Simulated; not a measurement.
A free-standing 2H monolayer of TiO2, relaxed with r2SCAN: 7 runs in a plane-wave code, each a construction of maximally localised Wannier functions. In-plane lattice: a = 2.863 Å, b = 2.863 Å, γ = 120.0°; thickness between the outer nuclei 2.23 Å. Ti has 6 O at 1.99 Å and 6 Ti at 2.86 Å; O has 3 Ti at 1.99 Å. No magnetic order and no zero-point or thermal motion; the cell was built from a prototype and may be hypothetical.

```
CELL_PARAMETERS angstrom
2.86344 0.00000 0.00000
-1.43172 2.47981 0.00000
0.00000 0.00000 29.34337
ATOMIC_POSITIONS crystal
Ti 0.33333 0.66667 0.30671
O 0.66667 0.33333 0.34476
O 0.66667 0.33333 0.26867
```
Periodic in the plane only; c spans the vacuum.

Windows count from the top of the filled bands; a dash means that no such window was set (without an outer window there is no disentanglement).

| functional | SCF mesh | trial orbitals | functions | mesh | window (eV) | frozen (eV) | Ω total (Å²) | Ω invariant (Å²) | largest spread (Å²) | least projectability | interpolation miss of the model's filled bands (eV, to the nearest computed level) |
| --- | --- | --- | --- | --- | --- | --- | --- | --- | --- | --- | --- |
| PBE | 9×9×1 | O s, O p | 8 | 6×6×1 | – | – | 7.10 | 6.27 | 0.94 | 0.72 | 0.006 |
| PBE | 9×9×1 | O s, O p | 8 | 12×12×1 | – | – | 7.32 | 6.48 | 0.96 | 0.72 | 0.000 |
| PBE | 9×9×1 | O p | 6 | 6×6×1 | – | – | 7.11 | 6.87 | 1.18 | 0.72 | 0.005 |
| PBE | 9×9×1 | Ti d, O p | 11 | 6×6×1 | – | – | 7.90 | 7.71 | 0.81 | 0.70 | 0.002 |
| r2SCAN | 9×9×1 | O s, O p | 8 | 6×6×1 | – | – | 6.91 | 6.10 | 0.91 | 0.73 | 0.005 |
| r2SCAN | 9×9×1 | Ti d, O p | 11 | 6×6×1 | – | – | 7.78 | 7.60 | 0.79 | 0.71 | 0.002 |
| PBE+SOC | 9×9×1 | O s, O p | 16 | 6×6×1 | – | – | 14.21 | 12.53 | 0.94 | 0.72 | – |

For O s, O p with PBE the spread goes 7.10 Å² (6×6×1), 7.32 Å² (12×12×1): finite differences on a coarse mesh understate it.

Only the levels marked +SOC include spin-orbit coupling.

Time and hardware: 7 timed runs behind this (inputs of 3 atoms) took 3.7 to 20 s of wall time each (median 5.5 s), on 4 threads of Arm Neoverse V1. Launch command: `dft run input.yaml --threads 4 --pin off --max-ram 5529MiB --backend cpu --events-out ev --progress --plain --runs-dir out`. The hosts were shared, and the program was a development build.
